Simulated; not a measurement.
## Li started on a Ga site next to Ga started in the widest void in zincblende GaAs, 65 atoms, charge 0

All numbers come from an electronic-structure code (PAW, plane waves, no spin–orbit coupling) at the single k point (¼, ¼, ¼) without its symmetry partners. The atoms were relaxed with PBEsol in a fixed cell; other functionals are single points on those atoms unless said otherwise. The valence top and gap of the host come from its small cell on a dense mesh, with the band extrema sought between the mesh points, lined up by the mean potential, PBEsol gap 0.42 eV, r²SCAN gap 0.99 eV.

Cell: a = 11.320 Å, b = 11.320 Å, c = 11.320 Å, α = 90.00°, β = 90.00°, γ = 90.00°.

Nearest atoms after relaxation, from the placed atom (for vacancies from the middle of the vacant sites): As at 2.37 Å, As at 2.37 Å, As at 2.57 Å, Ga at 2.62 Å, As at 2.62 Å.

Chemical potentials μ are those of reference phases of the elements at zero temperature by the same functional (the usual solids, diamond for C, grey Sn, and the molecules H2, N2, O2, F2, Cl2, Br2 and S8).

```csv
functional,E(defect) − E(host) − Σ nμ + q·E_VBM (eV),monopole (eV),alignment (eV),formation energy at E_F = VBM (eV),moment (μB),"wall time, shared host"
PBEsol,2.02,0.00,0.00,2.02,1.0,7.2 s on NVIDIA GB200 (relaxation)
```

Estimate the formation energy and moment that r²SCAN gives on these atoms.

2.45 eV at E_F = VBM, moment 1.0 μB.

r²SCAN one-electron levels near the gap (the ten most localised at most), from the host's valence top:

```
level (eV)  spin  filling  atoms sharing it  element of the atom with most weight
     -0.20    up     1.00              50.6                                spread
     -0.19  down     1.00              49.5                                spread
     -0.13    up     1.00              33.3                                spread
     -0.13  down     1.00              33.6                                spread
      0.38    up     1.00              16.7                                    Ga
      0.72  down     0.00              16.6                                    Ga
```

All elements are taken at their own reference at once; growth conditions shift these energies, within the limits that competing phases set.

One k point and a cell of this size can leave errors of several tenths of an eV in such numbers.
